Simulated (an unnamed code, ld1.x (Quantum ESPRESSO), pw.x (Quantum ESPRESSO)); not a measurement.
**phosphorus (P): does the ultrasoft potential hold in the solid?**

* Element: phosphorus (P)
* Generator: ld1.x (Quantum ESPRESSO) 7.5
* Type: ultrasoft
* Functional: PBE
* Relativity: scalar-relativistic
* Frozen core: [Ne]
* Valence charge: 5
* Reference configuration: 3s2 3p3
* Partial waves: 3s (bound): rcut 1.50, rcutus 1.65 bohr; 3s channel at -0.3 Ry: rcut 1.50, rcutus 1.65 bohr; 3p (bound): rcut 1.65, rcutus 2.36 bohr; 3p channel at 0.2 Ry: rcut 1.65, rcutus 2.36 bohr
* Local potential: all-electron potential smoothed inside 1.40 bohr (lloc = -1)
* Core correction: Bessel-smoothed model core, default radius (core density twice the valence density)
* Augmentation charge: PSQ, inside the norm-conserving radii

Atomic tests: cutoffs needed: 12 Ry and 18 Ry (the cutoffs (Ry, on a coarse ladder) from which the occupation-weighted sum of valence levels, in a spherical-Bessel basis at the reference potential, stays within 10 and 1 mRy of its value at 400 Ry); ghost test: no extra level below or beside the all-electron valence levels (s, p, d, f tested) (spherical-Bessel basis up to 400 Ry, 20 bohr box); configuration tests: test run stopped at test 6 of 7 (negative rho).

Crystal test: fcc P in pw.x 7.5, no spin, 14³ k-points, Fermi–Dirac smearing 0.01 Ry, cutoffs 40/320 Ry. The reference is all-electron LAPW (unnamed code) with the same functional, mesh and smearing; V0 and B0 come from Birch–Murnaghan fits to the pressures at five volumes. Errors are pseudo minus all-electron; Δ is the rms difference of the E(V) curves that follow from these fits, minima aligned, over ±6 % about the mean V0. Mesh and smearing are coarse, so the numbers serve the comparison and aren't converged zero-temperature values; the lattice is a test structure that the element need not adopt.

| V (Å³/atom) | P all-electron (GPa) | P pseudo (GPa) |
| --- | --- | --- |
| 14.029 | 3.66 | 8.83 |
| 14.398 | 1.11 | 5.83 |
| 14.767 | -1.13 | 3.18 |
| 15.136 | -3.12 | 0.81 |
| 15.505 | -4.89 | -1.30 |

All-electron: a0 = 3.878 Å (V0 = 14.58 Å³/atom), B0 = 88.9 GPa.

Pseudopotential: mean pressure error (GPa): +4.34; a0 (Å): 3.938; a0 error (%): +1.57; B0 error (%): -0.3; Δ (meV/atom): 13.6. This is a poor potential for the solid. Atomic configuration tests: test run stopped at test 6 of 7 (negative rho).

At the middle volume, how do free energy and pressure move when the wave cutoff is lowered (ecutrho held at 320 Ry)?

```tsv
cutoff (Ry)	shift of F (meV/atom)	shift of P (GPa)
18	+16.8	+0.07
24	+6.7	-0.14
32	+1.1	-0.02
```

Input at the middle volume:

```
&control
  calculation='scf', prefix='x', pseudo_dir='./', outdir='./tmp', tstress=.true., disk_io='none'
/
&system
  ibrav=0, nat=1, ntyp=1, ecutwfc=40, ecutrho=320, nbnd=9,
  occupations='smearing', smearing='fd', degauss=0.01
/
&electrons
  conv_thr=1e-09, mixing_beta=0.4, electron_maxstep=70
/
ATOMIC_SPECIES
P 1.0 P.UPF
CELL_PARAMETERS angstrom
  0.00000000 1.94724573 1.94724573
  1.94724573 0.00000000 1.94724573
  1.94724573 1.94724573 0.00000000
ATOMIC_POSITIONS crystal
P 0.0000 0.0000 0.0000
K_POINTS automatic
14 14 14 0 0 0
```

```bash
pw.x < P.scf.in > P.scf.out
```

Lines of the output:

```
Message from routine setup:
     using ibrav=0 with symmetry is DISCOURAGED, use correct ibrav instead
     lattice parameter (alat)  =       5.2040  a.u.
     unit-cell volume          =      99.6527 (a.u.)^3
     number of electrons       =         5.00
     number of Kohn-Sham states=            9
     kinetic-energy cutoff     =      40.0000  Ry
     charge density cutoff     =     320.0000  Ry
     scf convergence threshold =      1.0E-09
     Exchange-correlation= PBE
     number of k points=   104  Fermi-Dirac smearing, width (Ry)=  0.0100
     iteration #  1     ecut=    40.00 Ry     beta= 0.40
     total energy              =     -21.95453362 Ry
     estimated scf accuracy    <       0.00173307 Ry
     iteration #  2     ecut=    40.00 Ry     beta= 0.40
     total energy              =     -21.95439191 Ry
     estimated scf accuracy    <       0.00046978 Ry
     iteration #  3     ecut=    40.00 Ry     beta= 0.40
     total energy              =     -21.95442883 Ry
     estimated scf accuracy    <       0.00000366 Ry
     iteration #  4     ecut=    40.00 Ry     beta= 0.40
     total energy              =     -21.95442919 Ry
     estimated scf accuracy    <          6.5E-09 Ry
     iteration #  5     ecut=    40.00 Ry     beta= 0.40
     total energy              =     -21.95442920 Ry
     estimated scf accuracy    <          1.5E-09 Ry
     iteration #  6     ecut=    40.00 Ry     beta= 0.40
     the Fermi energy is    10.9743 ev
!    total energy              =     -21.95442920 Ry
     estimated scf accuracy    <          1.8E-10 Ry
     smearing contrib. (-TS)   =      -0.00287788 Ry
     The total energy is F=E-TS. E is the sum of the following terms:
     one-electron contribution =       5.82804834 Ry
     hartree contribution      =       0.23031771 Ry
     xc contribution           =     -12.43532600 Ry
     ewald contribution        =     -15.57459138 Ry
     convergence has been achieved in   6 iterations
          total   stress  (Ry/bohr**3)                   (kbar)     P=       31.78
     Message from routine punch:
     Nothing written, as per user request (disk_io='none')
```

The run at the middle volume (104 k-points, 6 iterations) took about 4.4 s on one core of a shared host (Neoverse-V2, 96 threads, 742 GiB, load 69).
